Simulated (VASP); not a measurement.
Sb:

```xyz
1
Lattice="-1.8959 1.8959 1.8959 1.8959 -1.8959 1.8959 1.8959 1.8959 -1.8959" Properties=species:S:1:pos:R:3 pbc="T T T"
Sb    0.0000    0.0000    0.0000
```

This isn't the form of Sb at room conditions, which is rhombohedral.

Base run:

* Program: VASP 6.6.1
* Functional: PBE
* Potentials or basis: VASP PAW PBE potentials, release 64 (Sb)
* Cutoff: 520 eV
* k mesh: 17 × 17 × 17
* Occupations: fermi-dirac, width 0.05 eV
* Spin: no spin polarisation

Its results: band gap on the k mesh none (metal or under the smearing width); pressure -0.1 GPa.

The run is repeated on the same cell with these changes: functional from PBE to PBEsol; further incar settings from ALGO = Normal; EDIFF = 1e-06; NBANDS = 8 to ALGO = Normal; EDIFF = 1e-07; NBANDS = 8. What comes out?

Band gap on the k mesh none (metal or under the smearing width); pressure -3.0 GPa.

Caveats: the PAW data sets were made with another functional, which shifts forces and pressure a little (some runs).

Not every run made on this cell is shown here.

Wall time of the runs: PBE single point, 12 s; PBEsol single point, 12 s. They ran on one MPI rank of Intel Xeon Platinum 8488C (Sapphire Rapids). Launch command: `mpirun -np 1 vasp_std > vasp.out`. The times give a sense of scale, and aren't a controlled comparison. The hosts were shared, so the times are rough.
